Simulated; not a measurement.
Level of theory: DFT PBE, scalar-relativistic, plane waves, PAW. Cutoff 420 eV, Γ-centred meshes of about 0.25 Å⁻¹ or finer for metals and 0.3 Å⁻¹ for insulators (2π included), Gaussian smearing. Collinear spin where magnetic atoms keep a moment.

These are static total energies at zero pressure.

Two relaxed structures of Cr₃As₂:

A. (ferromagnetic moments up to 2.5 μB)

```
Cr As
1.0
     3.93532    0.00000    0.00000
    -1.96766    3.40809    0.00000
     0.00000    0.00000    5.78653
Cr As
3 2
Direct
  0.66667 0.33333 0.34867
  0.33333 0.66667 0.65133
  0.00000 0.00000 0.00000
  0.66667 0.33333 0.77377
  0.33333 0.66667 0.22623
```

B. (opposed moments up to 1.7 μB)

```
Cr As
1.0
     4.07881    0.00000    0.00000
    -2.03940    3.53235    0.00000
     0.00000    0.00000    4.97955
Cr As
3 2
Direct
  0.33333 0.66667 0.73269
  0.00000 0.00000 0.00000
  0.33333 0.66667 0.26731
  0.00000 0.00000 0.50000
  0.66667 0.33333 0.00000
```

Question: Which is lower in energy, and by how much?

Answer: B is lower, by 141 meV/atom. A has the anti-La2O3 (A sesquioxide) type, space group P-3m1 (No. 164), 15.5 Å³/atom and no gap on its mesh; B has space group P-6m2 (No. 187), 14.3 Å³/atom and no gap. Counting As atoms around Cr (those within 1.25 times the shortest such distance or 1.15 times the sum of covalent radii; a slash parts the counts of unlike sites), A has Cr 4/6 and B has Cr 5/6. Their magnetic states differ too, which can make part of the margin. The denser one is the lower, and pressure would at first widen the difference. Both come from trial cells of a structure search.

The magnetic state reached may not be the lowest. Cells relaxed within their symmetry can be saddle points. Some types were kept out of the candidates beforehand, so the set may lack a known form.

Wall-clock times, where recorded: PBE cell relaxation (2 runs, 5 atoms), 3.6 to 9.7 min each on one thread; PBE phonon run, 14 min on 3 threads. They ran on Arm Neoverse V1. Launch command of the longest: `dft run input.yaml --threads 3 --pin off --max-ram 7680MiB --backend cpu --events-out ev --progress --plain --runs-dir out`. This isn't a like-for-like benchmark. The hosts were shared, and the program was a development build.
